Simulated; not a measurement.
## Structure optimisation: tin, A15

Theory: DFT, revPBE, plane waves (420 eV) with PAW, scalar-relativistic. (PAW data from PBE, frozen cores regenerated.)

k-point mesh 4×4×4, Fermi-Dirac smearing 0.1 eV, no spin polarisation. Cell and atoms relax.

Starting structure:

```
Sn
1.0
     6.07570    0.00000    0.00000
     0.00000    6.07570    0.00000
     0.00000    0.00000    6.07570
Sn
8
Direct
  0.00000 0.00000 0.00000
  0.50000 0.50000 0.50000
  0.25000 0.00000 0.50000
  0.75000 0.00000 0.50000
  0.50000 0.25000 0.00000
  0.50000 0.75000 0.00000
  0.00000 0.50000 0.25000
  0.00000 0.50000 0.75000
```

**Question.** What cell does the relaxation end in?

**Answer.** Pm-3n with a = 6.175 Å; 29.43 Å³ per atom against 28.03 at the start (5.0 %).

**Question.** How much energy does the relaxation gain?

**Answer.** 8.6 meV per atom.

Cost: the revPBE relaxation behind this (8 atoms in its input) took 9.8 s on 4 threads of Arm Neoverse V1, with a peak memory of 0.72 GiB. The host was shared, and the program was a development build.
